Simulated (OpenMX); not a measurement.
Runs of OpenMX 3.8.5 on VAs. The structure is cubic, space group Pm-3m (No. 221). Conventional cell: a = 3.068 Å, b = 3.068 Å, c = 3.068 Å, α = 90.00°, β = 90.00°, γ = 90.00°. V (site symmetry m-3m) is surrounded by 8 As at 2.66 Å. Around As (site symmetry m-3m) lie 8 V at 2.66 Å. The cell was built by a generator and needn't be a form met in nature.

```csv
level,gap on the mesh (eV),pressure (GPa),moment (μB)
PBE+D4,none,-1.8,0.00
PBE,none,(a),0.00
PBE+D3(BJ),none,-4.1,0.00
PBE+D3,none,-3.0,0.00
```

Alike in all rows: task single point; potentials or basis OpenMX 2013 PBE set, V6.0-s3p2d2, As7.0-s3p2d2, grid cutoff 500 Ry; spin collinear, ferromagnetic start; cell as given; k mesh 7 × 7 × 7; smearing fermi-dirac 0.05 eV.

Task: Estimate the missing entries.

Result: (a) 3.2.

Caveats: the basis of atomic orbitals isn't converged, which shifts pressures, moduli and gaps; pairwise dispersion overbinds metals, which lowers pressure and volume (some runs).

A k mesh can miss the band edges, and the runs leave out spin-orbit coupling on As.

A gap of «none» marks a metal or a gap under the smearing width.

Not every run made on this cell is shown here.

Wall times with 2 atoms in the input: PBE+D3(BJ) single point, 14 min; PBE+D4 single point, 14 min; PBE single point, 14 min; PBE+D3 single point, 14 min. They ran on one thread of Intel Xeon at 2.5 GHz (Skylake/Cascade Lake). Each time covers all that its run computed. The hosts were shared with other jobs, which can slow a run.
